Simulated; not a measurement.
Computed with an electronic-structure code, DFT PBE, scalar-relativistic, plane waves, PAW. All cells share a 420 eV cutoff and Γ-centred k meshes spaced at most about 0.3 Å⁻¹ (about 0.25 or finer for metals, 2π included). No spin polarisation.

Temperature and zero-point effects are left out.

Two relaxed structures of Ti2RuC3:

1.

```
Ti Ru C
1.0
    -1.54459    2.16912    4.48136
     1.54459   -2.16912    4.48136
     1.54459    2.16912   -4.48136
Ti Ru C
2 1 3
Direct
  0.33186 0.33186 0.00000
  0.66814 0.66814 0.00000
  0.00000 0.00000 0.00000
  0.16882 0.66882 0.50000
  0.83118 0.33118 0.50000
  0.50000 0.00000 0.50000
```

2.

```
Ti Ru C
1.0
     3.80786   -1.49676    0.00000
     3.80786    1.49676    0.00000
    -2.48979    0.00000    5.27601
Ti Ru C
2 1 3
Direct
  0.43614 0.43614 0.19795
  0.61609 0.61609 0.79874
  0.80256 0.80256 0.50026
  0.08345 0.08345 0.50856
  0.13110 0.13110 0.08505
  0.93067 0.93067 0.90943
```

Question: Which is lower in energy, and by how much?

Answer: Cell 1 is lower, by 115 meV/atom. Cell 1 has Ti and Ru ordered on rock salt sites, space group Immm (No. 71), 10.0 Å³/atom and no gap on its mesh; cell 2 has space group Cm (No. 8), 10.0 Å³/atom and no gap. Counting C atoms around Ru and Ti (those within 1.25 times the shortest such distance or 1.15 times the sum of covalent radii), cell 1 has Ti 6, Ru 6 and cell 2 has Ti 7, Ru 4. Cell 2 holds C–C pairs (shortest 1.43 Å); in cell 1 the shortest C–C distance is 2.97 Å. In cell 1, around Ti lie 6 C at 2.13–2.17 Å, 5 Ru at 2.97–3.06 Å and 7 Ti at 3.01–3.09 Å; around Ru lie 6 C at 2.16–2.17 Å and 10 Ti at 2.97–3.06 Å; around C on a site of symmetry mm2 lie 4 Ti at 2.13–2.17 Å and 2 Ru at 2.16 Å; 1 more site not described. In cell 2, Ti on its first site is surrounded by 5 C at 2.13–2.25 Å, 2 C at 2.39 Å, 1 Ru at 2.59 Å and 2 Ru at 2.81 Å; around Ru lie 4 C at 2.12–2.26 Å, 6 Ti at 2.59–2.81 Å and 2 C at 2.67 Å; around C on its first site lie 1 Ru at 2.12 Å, 4 Ti at 2.19–2.25 Å and 2 Ru at 2.26 Å; 3 more sites not described. Both come from invented guesses.

Cells relaxed within their symmetry can be saddle points.
